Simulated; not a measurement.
A series in volume per atom on Ti2O3

All results are calculated (development build). Equation of state of a cubic crystal from periodic Kohn-Sham density functional theory without spin; pressure corrected for the finite basis.

Cell of the first row (space group Pn-3m, No. 224):
```
CELL_PARAMETERS angstrom
4.67250 0.00000 0.00000
0.00000 4.67250 0.00000
0.00000 0.00000 4.67250
ATOMIC_POSITIONS crystal
Ti 0.25000 0.25000 0.25000
Ti 0.75000 0.75000 0.25000
Ti 0.75000 0.25000 0.75000
Ti 0.25000 0.75000 0.75000
O 0.50000 0.00000 0.00000
O 0.00000 0.50000 0.00000
O 0.00000 0.00000 0.50000
O 0.50000 0.50000 0.00000
O 0.50000 0.00000 0.50000
O 0.00000 0.50000 0.50000
```

Settings of every row: formula Ti2O3; structure type cubic X2O3; functional PBE; spin treatment none; k mesh 8x8x8; occupation method fermi-dirac; occupation width 0.061225619 eV; wave cutoff 700 eV; datasets hard PAW; density cutoff ratio 4.

Limits: a cubic model structure, not a phase known at ambient conditions; modest k-mesh, values are not fully converged in k.

```csv
row,volume per atom (Å³),pressure (GPa),energy above lowest point (meV/atom)
1,10.201,14.546,27.97
2,10.418,9.173,11.97
3,10.635,4.339,2.88
4,10.852,-0.011,0
5,11.069,-3.925,2.71
6,11.286,?,?
7,11.503,-10.615,22.73
```

Question: what pressure and energy above lowest point should row 6 give?

Worked fit of pressure. Take u = (V_r/V)^(2/3) − 1 with V_r = 10.744 Å³ an atom, which is twice the finite (Eulerian) strain; such expansions in the strain, on which the Birch-Murnaghan equation of state is built, carry the rest volume and the bulk modulus. The shown rows have u = 0.03518, 0.02075, 0.00682, -0.00665, -0.01967, -0.04449. Least squares give pressure = 2.0976 + 322.865 × u + 860.35 × u² + 582 × u³ GPa; a parabola predicts inner rows, each left out in turn, worse (root mean square 0.012 against 0.00098 GPa). The rows lie off it by 0.000, 0.000, -0.001, 0.001, 0.000, 0.000. The pressure vanishes at u = -0.0066, or V = 10.85 Å³ an atom, and there the bulk modulus at fixed shape and fractions is B = −V dP/dV = (2/3)(1 + u) dP/du = 206 GPa. The withheld row has u = -0.03228, so the fit gives 2.0976 + 322.865 × (-0.03228) + 860.35 × (-0.03228)² + 582 × (-0.03228)³ = -7.448 GPa.

The calculation gave -7.447 GPa. The fit lies 0.001 GPa (0.004 % of the column's range) below it, one unit of the last digit.

Worked fit of energy above lowest point. Take u = (V_r/V)^(2/3) − 1 with V_r = 10.744 Å³ an atom, which is twice the finite (Eulerian) strain; such expansions in the strain, on which the Birch-Murnaghan equation of state is built, carry the rest volume and the bulk modulus. The shown rows have u = 0.03518, 0.02075, 0.00682, -0.00665, -0.01967, -0.04449. Least squares give energy above lowest point = 0.698 + 211 × u + 15965.2 × u² + 2063 × u³ meV/atom; a parabola predicts inner rows, each left out in turn, worse (root mean square 0.041 against 0.0016 meV/atom). All shown rows lie on it to the printed digit. Its lowest point lies at u = -0.0066, or V = 10.85 Å³ an atom, and the curvature there gives the bulk modulus at fixed shape and fractions, B = (4/9)(1 + u)² E″(u)/V = 206 GPa. The withheld row has u = -0.03228, so the fit gives 0.698 + 211 × (-0.03228) + 15965.2 × (-0.03228)² + 2063 × (-0.03228)³ = 10.45 meV/atom.

The calculation gave 10.46 meV/atom. The fit lies 0.01 meV/atom (0.036 % of the column's range) below it, one unit of the last digit.
